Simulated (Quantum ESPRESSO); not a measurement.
The system is KTi2.

```xyz
6
Lattice="0.0000 4.2104 4.2104 4.2104 0.0000 4.2104 4.2104 4.2104 0.0000" Properties=species:S:1:pos:R:3 pbc="T T T"
K     0.0000    0.0000    0.0000
K     2.1052    2.1052    2.1052
Ti    5.2630    5.2630    5.2630
Ti    5.2630    3.1578    3.1578
Ti    3.1578    5.2630    3.1578
Ti    3.1578    3.1578    5.2630
```

The cell was built by a generator and needn't be a form met in nature.

Base run:

* Program: Quantum ESPRESSO 7.5
* Functional: PBE
* Potentials or basis: SSSP 1.3 efficiency PBE
* Cutoff: 816 eV
* Density cutoff: 6531 eV
* k mesh: 6 × 6 × 6
* Occupations: fermi-dirac, width 0.05 eV
* Spin: no spin polarisation

Its results: band gap on the k mesh none (metal or under the smearing width); pressure 2.1 GPa.

Question: The run is repeated on the same cell with these changes: functional from PBE to revPBE; occupations from fermi-dirac, width 0.05 eV to fermi-dirac, width 0.136 eV. What comes out?

Answer: Band gap on the k mesh none (metal or under the smearing width); pressure 4.0 GPa.

Caveats: the potentials were made for another functional, which shifts forces and pressure (some runs); some levels on the path didn't converge (some runs).

Not every run made on this cell is shown here.

Wall time of the runs with 6 atoms in the input: PBE single point, 2.1 min; revPBE band structure, 6.7 min. They ran on one thread of Intel Xeon 6975P-C (Granite Rapids). The times give a sense of scale, and aren't a controlled comparison. The hosts were shared with other jobs.
